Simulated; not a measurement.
Level of theory: DFT PBE, scalar-relativistic, plane waves, PAW. Settings: cutoff 420 eV, Γ-centred meshes spaced at most about 0.3 Å⁻¹, and about 0.25 Å⁻¹ or finer for metals (2π included), Gaussian smearing. No spin polarisation.

These are static total energies at zero pressure.

Question: Order these relaxed structures of PC5 by energy, lowest first, with the energy over the lowest of them.
1.

```cif
data_structure
_symmetry_space_group_name_H-M 'P-31m'
_symmetry_Int_Tables_number 162
_cell_length_a 4.5254
_cell_length_b 4.5254
_cell_length_c 7.9083
_cell_angle_alpha 90.000
_cell_angle_beta 90.000
_cell_angle_gamma 120.000
_cell_volume 140.26
loop_
_atom_site_label
_atom_site_type_symbol
_atom_site_symmetry_multiplicity
_atom_site_Wyckoff_symbol
_atom_site_fract_x
_atom_site_fract_y
_atom_site_fract_z
_atom_site_occupancy
P1 P 2 e 0.00000 0.00000 0.35047 1
C1 C 4 h 0.66667 0.33333 0.27720 1
C2 C 6 k 0.63246 0.63246 0.28234 1
```

2.

```cif
data_structure
_symmetry_space_group_name_H-M 'P31m'
_symmetry_Int_Tables_number 157
_cell_length_a 4.5304
_cell_length_b 4.5304
_cell_length_c 4.4429
_cell_angle_alpha 90.000
_cell_angle_beta 90.000
_cell_angle_gamma 120.000
_cell_volume 78.97
loop_
_atom_site_label
_atom_site_type_symbol
_atom_site_symmetry_multiplicity
_atom_site_Wyckoff_symbol
_atom_site_fract_x
_atom_site_fract_y
_atom_site_fract_z
_atom_site_occupancy
P1 P 1 a 0.00000 0.00000 0.13928 1
C1 C 2 b 0.66667 0.33333 0.00843 1
C2 C 3 c 0.00000 0.36808 0.01795 1
```

3.

```cif
data_structure
_symmetry_space_group_name_H-M 'R-3m:H'
_symmetry_Int_Tables_number 166
_cell_length_a 2.6456
_cell_length_b 2.6456
_cell_length_c 54.0033
_cell_angle_alpha 90.000
_cell_angle_beta 90.000
_cell_angle_gamma 120.000
_cell_volume 327.35
loop_
_atom_site_label
_atom_site_type_symbol
_atom_site_symmetry_multiplicity
_atom_site_Wyckoff_symbol
_atom_site_fract_x
_atom_site_fract_y
_atom_site_fract_z
_atom_site_occupancy
P1 P 6 c 0.66667 0.33333 0.22635 1
C1 C 6 c 0.00000 0.00000 0.27155 1
C2 C 6 c 0.00000 0.00000 0.24330 1
C3 C 6 c 0.33333 0.66667 0.30958 1
C4 C 6 c 0.33333 0.66667 0.28106 1
C5 C 6 c 0.00000 0.00000 0.01427 1
```

Answer: 1 (0 meV/atom), 3 (35 meV/atom), 2 (63 meV/atom). Forms: cell 1 P-31m; cell 3 R-3m; cell 2 P31m. Counting C atoms around P (those within 1.25 times the shortest such distance or 1.15 times the sum of covalent radii, 1.27 where that leaves under three): cell 1 has P 3; cell 3 has P 3; cell 2 has P 3. Cell 1 holds P–P pairs (shortest 2.36 Å) and C–C nets (shortest 1.44 Å); cell 3 holds C–C nets (shortest 1.53 Å); cell 2 holds C–C nets (shortest 1.44 Å). All come from invented guesses. Even the lowest of the cells shown lies +0.34 eV/atom against the elements.

For metals, differences of a few meV/atom aren't resolved. Weakly bound directions are ill-defined at this level, which has no dispersion term (P-31m, R-3m, P31m), and this can change margins and order among such cells. In P31m an odd number of electrons in the primitive cell allows no gap without spin; a larger cell or a magnetic state could open one. Cells relaxed within their symmetry can be saddle points. Some candidate types were left out of the draw beforehand, so a known form may be missing.
